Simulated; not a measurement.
Theory: DFT PBE, scalar-relativistic, plane waves, PAW. Plane waves to 420 eV, a 10×10×6 mesh through Γ for the 6-atom cell and 0.10 eV Gaussian smearing; no spin polarisation.

Formation energies are uncorrected and refer to the elements' standard structures at the same level (H₂ as a molecule).

Q: Find a candidate tetragonal metal made of H, Mg and Zr, with a formation energy near −0.35 eV/atom and a density near 3.70 g/cm³, in a cell of 6 atoms.

A: MgZrH4, space group P4/mmm (No. 123). Around Mg lie 8 H at 2.05 Å, 4 Mg at 3.31 Å and 8 Zr at 3.39 Å; Zr is surrounded by 8 H at 2.07 Å, 4 Zr at 3.31 Å and 8 Mg at 3.39 Å; around H lie 2 Mg at 2.05 Å, 2 Zr at 2.07 Å and 6 H at 2.34–2.48 Å.

```cif
data_structure
_symmetry_space_group_name_H-M 'P4/mmm'
_symmetry_Int_Tables_number 123
_cell_length_a 3.3058
_cell_length_b 3.3058
_cell_length_c 4.9077
_cell_angle_alpha 90.000
_cell_angle_beta 90.000
_cell_angle_gamma 90.000
_cell_volume 53.63
loop_
_atom_site_label
_atom_site_type_symbol
_atom_site_symmetry_multiplicity
_atom_site_Wyckoff_symbol
_atom_site_fract_x
_atom_site_fract_y
_atom_site_fract_z
_atom_site_occupancy
Mg1 Mg 1 a 0.00000 0.00000 0.00000 1
Zr1 Zr 1 d 0.50000 0.50000 0.50000 1
H1 H 4 i 0.50000 0.00000 0.24775 1
```

| Property | Result |
| --- | --- |
| Volume per atom | 8.94 Å³ |
| Density | 3.70 g/cm³ |
| Formation energy | −0.35 eV/atom |
| Gap on the 10×10×6 mesh of the 6-atom cell | 0 eV (a metal) |

The structure comes from a generated guess, relaxed at this level; another structure or a mixture of phases may lie lower. Other answers may fit too; this one was computed.

With hydrogen, zero-point motion can shift formation energies by some tens of meV/atom. A later test with randomly moved atoms came back to the same energy, though modes that don't fit the test's cell weren't probed.

Wall time of the runs with 6 atoms in the input, where recorded: PBE single point, 3.5 s; PBE cell relaxation (2 runs), 16 to 17 s each. They ran on one thread of Intel Xeon 6975P-C (Granite Rapids). Launch command: `dft run input.yaml --threads 1 --pin off --max-ram 2560MiB --backend cpu --events-out ev --progress --plain --runs-dir out`. This isn't a like-for-like benchmark. The hosts were shared, and the program was a development build.
